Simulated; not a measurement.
# Relaxing nickel (hcp)

Theory: DFT, revPBE, plane waves (420 eV) with PAW, scalar-relativistic. (PAW data from PBE, frozen cores regenerated.)

k-point mesh 14×14×8, Fermi-Dirac smearing 0.05 eV, starting moments 0.80, -0.80 μB. Cell and atoms relax.

Starting structure:

```xyz
2
Lattice="2.4918 0.0000 0.0000 -1.2459 2.1579 0.0000 0.0000 0.0000 4.0690" Properties=species:S:1:pos:R:3 pbc="T T T"
Ni    0.0000    1.4386    1.0173
Ni    1.2459    0.7193    3.0518
```

What cell does the relaxation end in?

P6_3/mmc (spin ignored) with a = 2.507 Å, c = 4.105 Å (c/a = 1.638); 11.17 Å³ per atom against 10.94 at the start (2.1 %).

How much energy does the relaxation gain?

2.8 meV per atom.

Path of the relaxation (the plane waves are chosen anew near the end, which can shift the energy a little):

```json
{"step": "0", "E − E(final) (meV/atom)": "2.77", "V (Å³/atom)": "10.940", "P (GPa)": "3.92", "max force (eV/Å)": "0.000"}
{"step": "1", "E − E(final) (meV/atom)": "0.77", "V (Å³/atom)": "11.050", "P (GPa)": "1.97", "max force (eV/Å)": "0.000"}
{"step": "2", "E − E(final) (meV/atom)": "0.09", "V (Å³/atom)": "11.164", "P (GPa)": "0.07", "max force (eV/Å)": "0.000"}
{"step": "3", "E − E(final) (meV/atom)": "0.09", "V (Å³/atom)": "11.168", "P (GPa)": "0.00", "max force (eV/Å)": "0.000"}
{"step": "4", "E − E(final) (meV/atom)": "0.00", "V (Å³/atom)": "11.168", "P (GPa)": "-0.02", "max force (eV/Å)": "0.000"}
```

Which magnetic state does it end in?

ferromagnetic, net 0.69 μB per atom; moments 0.73 ×2 μB.

The revPBE relaxation behind this (2 atoms in its input) took 45 s on 2 threads (processor not recorded). The program was a development build.
